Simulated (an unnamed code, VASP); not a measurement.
# BiH3: VASP beside the unnamed code, part 2 of 2

Aim: how closely do two programs agree when they are given the same cell, functional and k mesh? The cell is generated by rule, not measured, and may not be a known phase. The cell is taken from a series of runs on this material, whose earlier steps may have relaxed, scaled, displaced or heated it; both programs get it as it stands.

VASP 6.6.1 and the unnamed code.

So far: The structure; VASP: zone-centre phonons, PBEsol.

**2. VASP: zone-centre phonons, PBEsol (continued)**

Level of this step: PBEsol; plane waves and PAW (Bi_d, H); invented cell (VASP).

Numbers of over 12 decimals in the logs are rounded to 6 here.

From OUTCAR (step 2):

```text
ion  position               nearest neighbor table
   1  0.750  0.000  0.043-   3 1.83   7 2.08   8 2.08   6 2.09   6 2.09
   2  0.250  0.000  0.957-   4 1.83   7 2.08   8 2.08   5 2.09   5 2.09
   3  0.750  0.000  0.647-   1 1.83
   4  0.250  0.000  0.353-   2 1.83
   5  0.250  0.500  0.985-   2 2.09   2 2.09
   6  0.750  0.500  0.015-   1 2.09   1 2.09
   7  0.500  0.000  0.000-   1 2.08   2 2.08
   8  0.000  0.000  0.000-   1 2.08   2 2.08

  LATTYP: Found a simple orthorhombic cell.
 ALAT       =     4.1665439271
 B/A-ratio  =     1.1056043666
 C/A-ratio  =     1.9910314879

 Subroutine GETGRP returns: Found  8 space group operations
 (whereof  4 operations were pure point group operations)

The static configuration has the point symmetry C_2h.
 The point group associated with its full space group is D_2h.

 Found     75 irreducible k-points:

   k-points           NKPTS =     75   k-points in BZ     NKDIM =     75   number of bands    NBANDS=     26

   dimension x,y,z NGX =    64 NGY =   30 NGZ =   36
   dimension x,y,z NGXF=   128 NGYF=   60 NGZF=   72

   ENCUT  =  500.0 eV  36.75 Ry    6.06 a.u.  15.13  7.60  8.40*2*pi/ulx,y,z

   NELECT =      36.0000    total number of electrons

 k-points in reciprocal lattice and weights: Automatic mesh
   0.00000000  0.00000000  0.00000000       0.004
   0.25000000  0.00000000  0.00000000       0.008
   0.50000000  0.00000000  0.00000000       0.004
   0.00000000  0.12500000  0.00000000       0.008
   0.25000000  0.12500000  0.00000000       0.016
   0.50000000  0.12500000  0.00000000       0.008
   0.00000000  0.25000000  0.00000000       0.008
   0.25000000  0.25000000  0.00000000       0.016
   0.50000000  0.25000000  0.00000000       0.008
[...]
-----------------------------------------------------------------------------------
    total drift:                                0.000000     -0.000000      0.000000

 Eigenvectors and eigenvalues of the dynamical matrix
 ----------------------------------------------------

   1 f  =   46.995285 THz   295.280085 2PiTHz 1567.593978 cm-1   194.356795 meV
             X         Y         Z           dx          dy          dz
      6.221790  0.000000  0.199464     0.000000    0.000000   -0.049328
      2.073930  0.000000  4.407085     0.000000    0.000000    0.049328
      6.221790  0.000000  2.980328     0.000000    0.000000    0.705383
      2.073930  0.000000  1.626222     0.000000   -0.000000   -0.705383
      2.073930  2.083272  4.537788     0.000000   -0.000000   -0.001221
      6.221790  2.083272  0.068761    -0.000000    0.000000    0.001221
      4.147860  0.000000  0.000000     0.000000   -0.000000   -0.000000
      0.000000  0.000000  0.000000    -0.000000   -0.000000   -0.000000

   2 f  =   46.968663 THz   295.112811 2PiTHz 1566.705945 cm-1   194.246693 meV
             X         Y         Z           dx          dy          dz
      6.221790  0.000000  0.199464     0.000000   -0.000000    0.048957
      2.073930  0.000000  4.407085     0.000000    0.000000    0.048957
      6.221790  0.000000  2.980328    -0.000000    0.000000   -0.705047
      2.073930  0.000000  1.626222    -0.000000    0.000000   -0.705047
      2.073930  2.083272  4.537788     0.000000    0.000000   -0.003858
      6.221790  2.083272  0.068761     0.000000    0.000000   -0.003858
      4.147860  0.000000  0.000000    -0.022244    0.000000    0.001528
      0.000000  0.000000  0.000000     0.022244    0.000000    0.001528

   3 f  =   44.216273 THz   277.819036 2PiTHz 1474.896104 cm-1   182.863729 meV
             X         Y         Z           dx          dy          dz
      6.221790  0.000000  0.199464    -0.000000    0.000000    0.000938
      2.073930  0.000000  4.407085    -0.000000    0.000000    0.000938
      6.221790  0.000000  2.980328     0.000000   -0.000000    0.022075
      2.073930  0.000000  1.626222     0.000000   -0.000000    0.022075
      2.073930  2.083272  4.537788     0.000000   -0.000000    0.018107
      6.221790  2.083272  0.068761     0.000000   -0.000000    0.018107
      4.147860  0.000000  0.000000    -0.704477    0.000000   -0.053810
      0.000000  0.000000  0.000000     0.704477   -0.000000   -0.053810

   4 f  =   20.748680 THz   130.367799 2PiTHz  692.101455 cm-1    85.809605 meV
             X         Y         Z           dx          dy          dz
      6.221790  0.000000  0.199464    -0.028929    0.000000   -0.000000
      2.073930  0.000000  4.407085    -0.028929    0.000000   -0.000000
      6.221790  0.000000  2.980328     0.526546    0.000000   -0.000000
      2.073930  0.000000  1.626222     0.526546   -0.000000   -0.000000
      2.073930  2.083272  4.537788     0.021238   -0.000000    0.000000
      6.221790  2.083272  0.068761     0.021238   -0.000000    0.000000
      4.147860  0.000000  0.000000    -0.125822   -0.000000    0.453465
      0.000000  0.000000  0.000000    -0.125822   -0.000000   -0.453465

   5 f  =   16.457017 THz   103.402485 2PiTHz  548.946988 cm-1    68.060722 meV
             X         Y         Z           dx          dy          dz
      6.221790  0.000000  0.199464    -0.065392    0.000000   -0.000000
      2.073930  0.000000  4.407085     0.065392   -0.000000    0.000000
      6.221790  0.000000  2.980328     0.695006   -0.000000   -0.000000
      2.073930  0.000000  1.626222    -0.695006    0.000000    0.000000
      2.073930  2.083272  4.537788    -0.112649   -0.000000   -0.000000
      6.221790  2.083272  0.068761     0.112649    0.000000    0.000000
      4.147860  0.000000  0.000000    -0.000000    0.000000    0.000000
      0.000000  0.000000  0.000000     0.000000   -0.000000    0.000000

   6 f  =   16.232802 THz   101.993702 2PiTHz  541.467987 cm-1    67.133444 meV
             X         Y         Z           dx          dy          dz
      6.221790  0.000000  0.199464    -0.000000    0.000000    0.015967
      2.073930  0.000000  4.407085    -0.000000   -0.000000    0.015967
      6.221790  0.000000  2.980328     0.000000   -0.000000   -0.003961
      2.073930  0.000000  1.626222     0.000000    0.000000   -0.003961
      2.073930  2.083272  4.537788     0.000000   -0.000000    0.370750
      6.221790  2.083272  0.068761     0.000000   -0.000000    0.370750
      4.147860  0.000000  0.000000     0.055207    0.000000   -0.599355
      0.000000  0.000000  0.000000    -0.055207    0.000000   -0.599355

   7 f  =   15.846898 THz    99.568997 2PiTHz  528.595622 cm-1    65.537475 meV
             X         Y         Z           dx          dy          dz
      6.221790  0.000000  0.199464    -0.000000    0.047396    0.000000
      2.073930  0.000000  4.407085    -0.000000    0.047396    0.000000
      6.221790  0.000000  2.980328    -0.000000   -0.699304    0.000000
      2.073930  0.000000  1.626222     0.000000   -0.699304   -0.000000
      2.073930  2.083272  4.537788     0.000000    0.067978    0.000000
      6.221790  2.083272  0.068761    -0.000000    0.067978   -0.000000
      4.147860  0.000000  0.000000    -0.000000   -0.064087    0.000000
      0.000000  0.000000  0.000000    -0.000000   -0.064087    0.000000

   8 f  =   15.703040 THz    98.665112 2PiTHz  523.797043 cm-1    64.942527 meV
             X         Y         Z           dx          dy          dz
      6.221790  0.000000  0.199464    -0.000000   -0.043264    0.000000
      2.073930  0.000000  4.407085     0.000000    0.043264   -0.000000
      6.221790  0.000000  2.980328     0.000000    0.702722    0.000000
      2.073930  0.000000  1.626222    -0.000000   -0.702722   -0.000000
      2.073930  2.083272  4.537788    -0.000000    0.065655    0.000000
      6.221790  2.083272  0.068761     0.000000   -0.065655   -0.000000
      4.147860  0.000000  0.000000     0.000000   -0.000000   -0.000000
      0.000000  0.000000  0.000000    -0.000000   -0.000000   -0.000000

   9 f  =   15.291170 THz    96.077255 2PiTHz  510.058528 cm-1    63.239169 meV
             X         Y         Z           dx          dy          dz
      6.221790  0.000000  0.199464     0.000000   -0.000000   -0.042074
      2.073930  0.000000  4.407085     0.000000    0.000000    0.042074
      6.221790  0.000000  2.980328    -0.000000    0.000000   -0.004164
      2.073930  0.000000  1.626222     0.000000   -0.000000    0.004164
      2.073930  2.083272  4.537788    -0.000000    0.000000   -0.705842
      6.221790  2.083272  0.068761     0.000000   -0.000000    0.705842
      4.147860  0.000000  0.000000     0.000000    0.000000   -0.000000
      0.000000  0.000000  0.000000    -0.000000   -0.000000   -0.000000

  10 f  =   15.068184 THz    94.676189 2PiTHz  502.620501 cm-1    62.316972 meV
             X         Y         Z           dx          dy          dz
      6.221790  0.000000  0.199464    -0.000000    0.000000    0.066051
      2.073930  0.000000  4.407085     0.000000   -0.000000    0.066051
      6.221790  0.000000  2.980328    -0.000000   -0.000000    0.006661
      2.073930  0.000000  1.626222    -0.000000   -0.000000    0.006661
      2.073930  2.083272  4.537788     0.000000    0.000000   -0.599895
      6.221790  2.083272  0.068761     0.000000    0.000000   -0.599895
      4.147860  0.000000  0.000000     0.013000    0.000000   -0.368171
      0.000000  0.000000  0.000000    -0.013000    0.000000   -0.368171

  11 f  =   12.623471 THz    79.315610 2PiTHz  421.073679 cm-1    52.206459 meV
             X         Y         Z           dx          dy          dz
      6.221790  0.000000  0.199464    -0.000000   -0.000000   -0.000000
      2.073930  0.000000  4.407085     0.000000   -0.000000    0.000000
      6.221790  0.000000  2.980328    -0.000000   -0.000000   -0.000000
      2.073930  0.000000  1.626222     0.000000   -0.000000   -0.000000
    [... 145 further lines ...]
      4.147860  0.000000  0.000000    -0.691568    0.000000   -0.115933
      0.000000  0.000000  0.000000    -0.691568    0.000000    0.115933

 ELASTIC MODULI CONTR FROM IONIC RELAXATION (kBar)
 Direction    XX          YY          ZZ          XY          YZ          ZX
 --------------------------------------------------------------------------------
 XX         -99.6118     -9.4597     -0.4680      0.0000      0.0000      0.0000
 YY          -9.4597    -56.5018     -2.6080      0.0000      0.0000     -0.0000
 ZZ          -0.4680     -2.6080   -730.3403      0.0000     -0.0000      0.0000
 XY           0.0000      0.0000      0.0000      0.0000      0.0000      0.0000
 YZ           0.0000      0.0000     -0.0000      0.0000    -51.7485      0.0000
 ZX           0.0000     -0.0000      0.0000      0.0000      0.0000    -63.4889
 --------------------------------------------------------------------------------
```

**3. The unnamed code: zone-centre phonons, PBEsol**

The unnamed code runs on its default PAW (the set named soft_2) files.

The same cell, functional, mesh and smearing now go to the unnamed code, which takes its cutoff from its data sets.

The input, input.yaml:

```yaml
crystal:
  lattice:
    - [8.2957201545, 0.0, 0.0]
    - [0.0, 4.1665439271, 0.0]
    - [0.0, 0.0, 4.6065491593]
  atoms:
    - { symbol: Bi, position: [0.75, 0.0, 0.0433000297] }
    - { symbol: Bi, position: [0.25, 0.0, 0.9566999703] }
    - { symbol: H, position: [0.75, 0.0, 0.646976172] }
    - { symbol: H, position: [0.25, 0.0, 0.353023828] }
    - { symbol: H, position: [0.25, 0.5, 0.9850731582] }
    - { symbol: H, position: [0.75, 0.5, 0.0149268418] }
    - { symbol: H, position: [0.5, 0.0, 0.0] }
    - { symbol: H, position: [0.0, 0.0, 0.0] }
kpoints:
  mp_grid: { grid: [4, 8, 8] }
hamiltonian:
  xc: pbesol
scf:
  occupations: { method: methfessel_paxton, width: 0.2 }
output:
  eigenvalues: true
phonons:
  method: dfpt
```

The run is started by

```
$ dft run input.yaml --threads 4 --pin off --max-ram 7168MiB --backend cpu --events-out ev --progress --plain --runs-dir out
```

The program printed:

```text
zone centre: on kpoints.mp_grid the ground state, and the responses unless they are solved on pairs of k-points, stand on 90 of the mesh's 256 k-points, reduced under 2 symmetry operations, with k and −k counted as one. Each operation leaves every solved displacement unchanged or reverses it
Engine: dft, aarch64-unknown-linux-gnu
Pseudopotentials: kind: paw
Pseudopotential: Bi, paw, valence charge 15, recommended cutoff 420 eV (normal), Bi.paw
Pseudopotential: H, paw, valence charge 1, recommended cutoff 420 eV (normal), H.paw
Functional definition: PBEsol
  exchange = pbesol_x
  correlation = pbesol_c
Crystal: 8 atoms, lattice volume = 159.223 Å³
Basis set: ecut = 420 eV, 3089 PW (Γ), exchange–correlation on 120×60×64 points (8 copies of the dense FFT grid, shifted against one another)
Bands: 26, of which v1, the nominal top of the filled ones, is band 18 counted from 1 (17 counted from 0)
Symmetry: 8 space group operations
k-points: 90 of 256 (irreducible under 2 space group operations, time reversal used)
Non-local potential: Bi, projectors of the file, l = 0: 2, l = 1: 2, l = 2: 2, l = 3: 2
Non-local potential: H, projectors of the file, l = 0: 2, l = 1: 1
PAW form: soft (Blöchl's): semilocal exchange-correlation on the pseudo side does not see the compensation charge
PAW frozen core: Bi, regenerated for the run's functional, and the local potential with it (the file was generated under x = pbe(κ = 0.804, μ = 0.219515), c = pbe(β = 0.066725))
PAW one-centre angular grid: Bi, 590 points (default); XC on 64 Gauss nodes
PAW one-centre angular grid: H, 110 points (default); XC on 64 Gauss nodes
Initial density: superposition of atomic densities (neutral atoms: chi_scale 0, normalization atom), corrected by the library's trained network
Initial wavefunctions: pseudopotential atomic-orbital guess
Functional: x = pbesol(κ = 0.804, μ = 0.123457), c = pbesol(β = 0.046)
SCF iter   1: F=—  HF=-24574.241170 eV  |F-HF|=—  |Δ(HF+E_count)|=         —  Δρ=5.35e-3  dr2=4.45e-2  ethr=1.77e-3  ⟨swp⟩=6.3  Hψ=11512  notcnv=0
preconditioner: auto → LDOS  [metal: Δε(μ)=0.020 eV  Ē_g=9.622 eV  σ=0.200 eV  W_gap=0.09  n_scr=24 (ndim 8)  ℏωp=11.8 eV  f_vac=0.227  D(μ)=0.84/eV (n_scr^D=2)  β→1.0]
SCF iter   2: F=—  HF=-24574.251097 eV  |F-HF|=—  |Δ(HF+E_count)|=   9.93e-3  S|Δr|=    0.00e0  Δρ=2.65e-3  dr2=1.27e-2  ethr=1.24e-4  ⟨swp⟩=2.0  Hψ=4153  notcnv=0  defer=112
SCF iter   3: F=—  HF=-24574.247051 eV  |F-HF|=—  |Δ(HF+E_count)|=   4.05e-3  S|Δr|=    0.00e0  Δρ=4.33e-4  dr2=3.91e-4  ethr=3.54e-5  ⟨swp⟩=3.0  Hψ=3890  notcnv=0  defer=112
SCF iter   4: F=—  HF=-24574.247140 eV  |F-HF|=—  |Δ(HF+E_count)|=   8.92e-5  S|Δr|=    0.00e0  Δρ=1.29e-4  dr2=3.09e-5  ethr=1.09e-6  ⟨swp⟩=2.0  Hψ=3769  notcnv=0  defer=112
SCF iter   5: F=—  HF=-24574.247145 eV  |F-HF|=—  |Δ(HF+E_count)|=   5.54e-6  S|Δr|=    0.00e0  Δρ=2.52e-5  dr2=1.07e-6  ethr=8.57e-8  ⟨swp⟩=2.0  Hψ=3766  notcnv=0  defer=112
SCF iter   6: F=—  HF=-24574.247142 eV  |F-HF|=—  |Δ(HF+E_count)|=   2.97e-6  S|Δr|=    0.00e0  Δρ=4.61e-6  dr2=2.61e-8  ethr=2.97e-9  ⟨swp⟩=2.0  Hψ=3798  notcnv=0  defer=131
SCF iter   7: F=—  HF=-24574.247142 eV  |F-HF|=—  |Δ(HF+E_count)|=   6.34e-8  S|Δr|=    0.00e0  Δρ=1.16e-6  dr2=2.04e-9  ethr=7.25e-11  ⟨swp⟩=3.0  Hψ=4110  notcnv=0  defer=131
SCF iter   8: F=—  HF=-24574.247142 eV  |F-HF|=—  |Δ(HF+E_count)|=  7.64e-10  S|Δr|=    0.00e0  Δρ=2.21e-7  dr2=8.92e-11  ethr=5.67e-12  ⟨swp⟩=2.0  Hψ=3769  notcnv=0  defer=131
SCF iter   9: F=-24574.247142 eV  HF=-24574.247142 eV  |F-HF|=1.46e-11  |Δ(HF+E_count)|=  1.46e-10  S|Δr|=    0.00e0  Δρ=3.56e-8  dr2=1.71e-12  ethr=1.00e-12  ⟨swp⟩=13.1  Hψ=13969  notcnv=0
SCF 1 converged in 9 iterations: F = -24574.247142 eV  dr2 = 1.71e-12
  greatest PAW one-centre occupation: 0.989 electrons in one spin orbital (limit 2), on the Bi atom at site 1 (counted from 0), in its partial waves of l = 2
DFPT response loops at Γ: preconditioner auto → none (partly filled bands, converged f_vac=0.244); β = 0.50; Broyden in place of MSR1
SCF converged after 9 iterations
Stability not checked: this state was not tested for a lower state beside it, because cold or Methfessel-Paxton smearing, or corrected tetrahedra, fill the levels in a way that the test cannot read (fill_not_monotonic; see scf.lower_state_search)
Free energy (F): -24574.247142 eV
Harris-Foulkes:  -24574.247142 eV  (|F-HF|=1.46e-11)
Internal energy: -24574.247578 eV  (E = F + TS)
E sigma→0 (E₀):  -24574.247251 eV
Entropy (-TS):   0.000435 eV (0.054 meV/atom)
Fermi energy:    2.957033 eV
--- Per-component energies (eV) ---
  E_band       = -447.723333
  E_kinetic    = 679.851118
  E_local      = -4343.890210  (includes V_loc(G=0)·N_el)
  E_nonlocal   = 1133.955682
  E_hartree    = 1506.674070
  E_xc         = -349.679527
  E_vxc        = -352.105322  (∫ρ·V_xc dr)
  E_paw        = -21022.479066  (= ΣΔE_a)
  E_vpaw       = -578.875178  (= ΣTr[D̂ρ^β])
  E_aug_tail   = -0.007544  (compensation charges beyond the density's cutoff)
  E_ewald      = -2178.851604
  E_core_change = 0.179504  (= ΣΔE_core)
  E_smearing   = 0.000435  (= −TS)
  E_closure    = -0.000000  (closes the sum)
  Σ components = -24574.247142   (vs F -24574.247142, Δ=0.00e0)
--- Band table (eV; the first three rows and the last of 90) ---
  k-point 0: bands = [... 14 lower, 0.2432, 1.1425, 2.2914, 2.7796, 2.9298, 2.9440, 3.4331, 4.3938, ... 4 higher]
  k-point 1: bands = [... 14 lower, -0.1883, 1.1516, 2.3423, 2.9030, 2.9637, 2.9726, 3.4642, 5.0130, ... 4 higher]
  k-point 2: bands = [... 14 lower, -1.0208, 1.1760, 2.4018, 3.0420, 3.0485, 3.0730, 3.5415, 6.4877, ... 4 higher]
  k-point 89: bands = [... 14 lower, -1.7625, -1.7625, -0.8876, -0.8876, 6.2292, 6.2292, 7.4597, 7.4597, ... 4 higher]
--- Phonons (Γ-DFPT): 12 representative perturbations + reference, on 90 of 256 k-points (Σ response iterations 36) ---
  k mesh reduced under 2 symmetry operations, with k and −k counted as one. Each operation leaves every solved displacement unchanged or reverses it
  ASR residual: 3.014e-5 → 0.000e0 eV/Å²; symmetrization residual: 2.834e-6 eV/Å²
  ASR residual per site (eV/Å²): 3.01e-5 3.01e-5 5.04e-6 5.04e-6 1.72e-5 1.72e-5 9.82e-6 9.82e-6
  Γ frequencies (cm⁻¹): -1435.18 -1430.78 -1411.58 0.00 0.00 0.00 29.77 42.46 101.47 139.99 389.89 394.70 410.96 420.17 501.72 508.30 520.53 525.51 539.28 545.95 688.04 1466.82 1567.98 1568.82
  non-analytic LO–TO correction: not included (Born effective charges unavailable; polar crystals: no LO–TO splitting at Γ)
```

Run time: 1.8 min. Hardware: 4 threads of Arm Neoverse V2, shared host; peak memory 1.5 GiB.

In the SCF lines HF is the Harris–Foulkes energy and dr2 the Hartree energy of the density residual, in eV; the loop may stop once dr2 is under the threshold and the program's other checks hold. Hψ counts applications of the Hamiltonian.

**4. Side by side**

Known differences besides the potentials themselves: the cutoff is 420 eV in the unnamed code and 500 eV in VASP; the unnamed code makes its cores anew for this functional, VASP keeps those of its PBE data sets. Total energies have different zeros and are not compared.

Compared:

| quantity | unnamed code | VASP | difference |
| --- | --- | --- | --- |
| optical mode 1 (imaginary, printed as negative) (cm⁻¹) | -1435.2 | -1423.8 | -11.4 |
| optical mode 2 (imaginary, printed as negative) (cm⁻¹) | -1430.8 | -1415.2 | -15.6 |
| optical mode 3 (imaginary, printed as negative) (cm⁻¹) | -1411.6 | -1413.8 | +2.2 |
| optical mode 4 (cm⁻¹) | 29.8 | 27.8 | +2.0 |
| optical mode 5 (cm⁻¹) | 42.5 | 41.8 | +0.7 |
| optical mode 6 (cm⁻¹) | 101.5 | 100.2 | +1.28 % |
| optical mode 7 (cm⁻¹) | 140.0 | 142.4 | -1.71 % |
| optical mode 8 (cm⁻¹) | 389.9 | 400.9 | -2.74 % |
| optical mode 9 (cm⁻¹) | 394.7 | 409.1 | -3.52 % |
| optical mode 10 (cm⁻¹) | 411.0 | 410.5 | +0.12 % |
| optical mode 11 (cm⁻¹) | 420.2 | 421.1 | -0.21 % |
| optical mode 12 (cm⁻¹) | 501.7 | 502.6 | -0.18 % |
| optical mode 13 (cm⁻¹) | 508.3 | 510.1 | -0.34 % |
| optical mode 14 (cm⁻¹) | 520.5 | 523.8 | -0.62 % |
| optical mode 15 (cm⁻¹) | 525.5 | 528.6 | -0.58 % |
| optical mode 16 (cm⁻¹) | 539.3 | 541.5 | -0.40 % |
| optical mode 17 (cm⁻¹) | 546.0 | 548.9 | -0.55 % |
| optical mode 18 (cm⁻¹) | 688.0 | 692.1 | -0.59 % |
| optical mode 19 (cm⁻¹) | 1466.8 | 1474.9 | -0.55 % |
| optical mode 20 (cm⁻¹) | 1568.0 | 1566.7 | +0.08 % |
| optical mode 21 (cm⁻¹) | 1568.8 | 1567.6 | +0.08 % |

Modes are paired by rising frequency, not by their patterns, so a pair may set unlike modes beside each other; they are those without the splitting of longitudinal modes.

**5. What came out**

| Quantity | Value |
| --- | --- |
| r.m.s. difference of the optical zone-centre modes, each program's sorted by frequency (zone-centre phonons, PBEsol) | 6.3 cm⁻¹ |
| difference in optical mode 9 (zone-centre phonons, PBEsol) | -3.5 % |

**Reading.** The r.m.s. difference of the optical zone-centre modes, each program's sorted by frequency is 6.3 cm⁻¹ (zone-centre phonons, PBEsol). Among the rows given in per cent, the largest difference of the zone-centre phonons, PBEsol pair is in optical mode 9, -3.5 %. Such differences can come from data sets, numerical settings and the points named under the comparisons, not from the functional's error against experiment.

[Lines on the potential files, build, host, timing and source positions are cut from VASP's logs without a mark.]

[Logs are printed without paths, hosts, clocks, repeated set-up lines and the standing remarks that a program may print on its own settings, such as how far it seeks lower states.]

[Hosts, paths, dates, database ids (printed as entryN), source tags and the programs' standing remarks are cut or masked in the printed files.]

[VASP runs that did not converge can be left out without a line of their own.]
